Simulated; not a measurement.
## Relaxing tin (dhcp)

Computed with DFT, revPBE, plane waves (420 eV) with PAW, scalar-relativistic. The PAW files were generated under PBE, with cores re-solved for the functional.

k-point mesh 11×11×3, Fermi-Dirac smearing 0.1 eV, no spin polarisation. Cell and atoms relax.

Starting structure:

```
Sn
1.0
     3.40987    0.00000    0.00000
    -1.70493    2.95303    0.00000
     0.00000    0.00000   11.13662
Sn
4
Direct
  0.00000 0.00000 0.00000
  0.00000 0.00000 0.50000
  0.33333 0.66667 0.25000
  0.66667 0.33333 0.75000
```

Problem. What cell does the relaxation end in?

Solution. P6_3/mmc with a = 3.414 Å, c = 11.272 Å (c/a = 3.302); 28.45 Å³ per atom against 28.03 at the start (1.5 %).

Problem. How much energy does the relaxation gain?

Solution. 1.4 meV per atom.

Time and hardware: the revPBE relaxation behind this (4 atoms in its input) needed 6.6 s of wall time on 2 threads (processor not recorded). The program was a development build.
